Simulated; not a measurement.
The elements of this relaxed trial crystal are hidden behind letters.

```
lattice vectors (Å)
   9.9504    0.0000    0.0000
   0.0000    9.9504    0.0000
   0.0000    0.0000    3.8727
fractional positions
X 0.1761 0.3239 0.5000
X 0.3239 0.8239 0.5000
X 0.8239 0.6761 0.5000
X 0.6761 0.1761 0.5000
X 0.0000 0.0000 0.0000
X 0.5000 0.5000 0.0000
Z 0.1174 0.6174 0.0000
Z 0.3826 0.1174 0.0000
Z 0.6174 0.8826 0.0000
Z 0.8826 0.3826 0.0000
```

Level of theory: DFT PBE, scalar-relativistic, plane waves, PAW. Settings of the last relaxation (10-atom cell): 420 eV, 4×4×8 k points, Gaussian smearing of 0.10 eV, no spin polarisation.

| Quantity | Value |
| --- | --- |
| Space group | P4/mbm (No. 127) |
| Conventional cell | a = 9.950 Å, c = 3.873 Å |
| Volume per atom | 38.34 Å³ |
| Density | 2.58 g/cm³ |
| Formation energy | +0.21 eV/atom |
| Gap on the 4×4×8 mesh of the 10-atom cell | 0 eV (a metal) |

Energies are uncorrected and count from the elements' standard states at the same level.

Task: X is an s-block element of period 4 and Z is a d-block element of period 5. Which elements are they?

Result: X = Ca, Z = Y, so the formula is Ca3Y2. Density times volume gives a mean mass of 2.58 × 38.34/1.6605 = 59.6 u per atom, and this set has 59.6 u. Among the elements that the hints allow, only these give it. Around Ca on a site of symmetry m2m lie 6 Y at 3.49–3.55 Å, 2 Ca at 3.87 Å and 4 Ca at 4.15 Å; around Ca on a site of symmetry 4/m lie 2 Ca at 3.87 Å, 4 Y at 3.98 Å and 8 Ca at 4.15 Å; around Y lie 1 Y at 3.31 Å, 6 Ca at 3.49–3.55 Å, 2 Y at 3.87 Å and 2 Ca at 3.98 Å.

Symmetry constrained the relaxation, so the result can be a saddle point. Another cell of the same search, in P4/nmm, lies 126 meV/atom lower, so this cell isn't the stable form at this level.

Time and hardware: 3 of the runs behind this (PBE cell relaxation; inputs of 10 atoms) needed 1.9 to 3.8 min of wall time each, on one thread of Intel Xeon Platinum 8488C (Sapphire Rapids). Launch command: `dft run input.yaml --threads 1 --pin off --max-ram 2560MiB --backend cpu --events-out ev --progress --plain --runs-dir out`. The hosts were shared with other jobs. The program was a development build.
